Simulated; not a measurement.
The elements of this relaxed trial crystal are hidden behind letters.

```
lattice vectors (Å)
   5.1130   -1.7037    0.0000
   5.1130    1.7037    0.0000
  -3.2816    0.0000    8.9324
fractional positions
X 0.6799 0.6799 0.1129
X 0.0458 0.0458 0.4876
X 0.1727 0.1727 0.8900
X 0.3938 0.3938 0.2824
Z 0.8278 0.8278 0.8566
Z 0.2669 0.2669 0.5070
Q 0.0662 0.0662 0.6876
Q 0.5307 0.5307 0.1759
```

Computed with an electronic-structure code, DFT PBE, scalar-relativistic, plane waves, PAW. Plane waves to 420 eV, a 12×12×4 mesh through Γ for the 8-atom cell and 0.10 eV Gaussian smearing; no spin polarisation.

| Quantity | Value |
| --- | --- |
| Space group | Cm (No. 8) |
| Conventional cell | a = 10.226 Å, b = 3.407 Å, c = 9.516 Å, β = 110.2° |
| Volume per atom | 19.45 Å³ |
| Density | 2.31 g/cm³ |
| Formation energy | −1.32 eV/atom |
| Gap on the 12×12×4 mesh of the 8-atom cell | 0 eV (a metal) |

Energies are uncorrected and count from the elements' standard states at the same level.

Question: X is a p-block element of period 3, Z is a p-block element of period 3 and Q is a p-block element of period 2. Which elements are they?

Answer: X = Al, Z = Cl, Q = F, so the formula is Al2ClF. Density times volume gives a mean mass of 2.31 × 19.45/1.6605 = 27.1 u per atom, and this set has 27.1 u. Al on its first site has 1 F at 1.82 Å; around Cl on its first site lie 2 Al at 2.42 Å; around F on its first site lie 2 Al at 1.84–1.86 Å; 5 more sites not described. Other sets within the hints have nearly the same mass, so mass alone doesn't settle it; this one was computed.

This cell was reached by moving the atoms of another relaxed cell at random and relaxing again, last within the group found; it had no such test of its own.

Wall time of the runs with 8 atoms in the input, where recorded: PBE single point (3 runs), 5.5 to 24 s each; PBE cell relaxation (3 runs), 46 s to 4.6 min each. They ran on one thread of Intel Xeon Platinum 8488C (Sapphire Rapids). Launch command: `dft run input.yaml --threads 1 --pin off --max-ram 2560MiB --backend cpu --events-out ev --progress --plain --runs-dir out`. Each time covers all that its run computed. The hosts were shared, and the program was a development build.
